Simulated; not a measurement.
All numbers below come from an electronic-structure code, DFT PBE, scalar-relativistic, plane waves, PAW. Settings: cutoff 420 eV, Γ-centred meshes spaced at most about 0.3 Å⁻¹, and about 0.25 Å⁻¹ or finer for metals (2π included), Gaussian smearing. No spin polarisation in the final relaxations.

All energies are static (0 K, no zero-point motion).

Two forms of TeS₂F₂ were relaxed alike.

1. Space group P-3m1 (No. 164), trigonal, a = 3.934 Å, c = 7.212 Å. Te is surrounded by 6 S at 2.66 Å and 6 F at 3.03 Å; S has 3 F at 2.35 Å and 3 Te at 2.66 Å; F is surrounded by 3 S at 2.35 Å and 3 Te at 3.03 Å (long contacts).

2. Space group P6/mmm (No. 191), hexagonal, a = 5.008 Å, c = 4.072 Å. Te has 6 S at 2.89 Å; around S lie 2 F at 2.04 Å, 3 S at 2.89 Å and 3 Te at 2.89 Å; F is surrounded by 2 S at 2.04 Å.

Question: Which is lower in energy, and by how much?

Answer: Cell 1 is lower, by 156 meV/atom. Cell 1 has space group P-3m1 (No. 164), 19.3 Å³/atom and no gap on its mesh; cell 2 has space group P6/mmm (No. 191), 17.7 Å³/atom and no gap. The shortest distance is 2.35 Å (S–F) in cell 1 and 2.04 Å (S–F) in cell 2. Both come from invented guesses. A third cell relaxed alike, in P6/mmm, lies 30 meV/atom below the lower of the two.

No dispersion correction is applied, so the spacing and binding between layers, chains or molecules are poorly described (P-3m1), and this can change margins and order among such cells. Spin–orbit coupling, which can matter for Te, is left out. Cells relaxed within their symmetry can be saddle points.

Cost: 3 of the runs behind this (PBE cell relaxation; inputs of 5 atoms) took 31 to 62 s of wall time each, on one thread of Arm Neoverse V2. Launch command: `dft run input.yaml --threads 1 --pin off --max-ram 2560MiB --backend cpu --events-out ev --progress --plain --runs-dir out`. The hosts were shared, so the times are rough. The program was a development build.
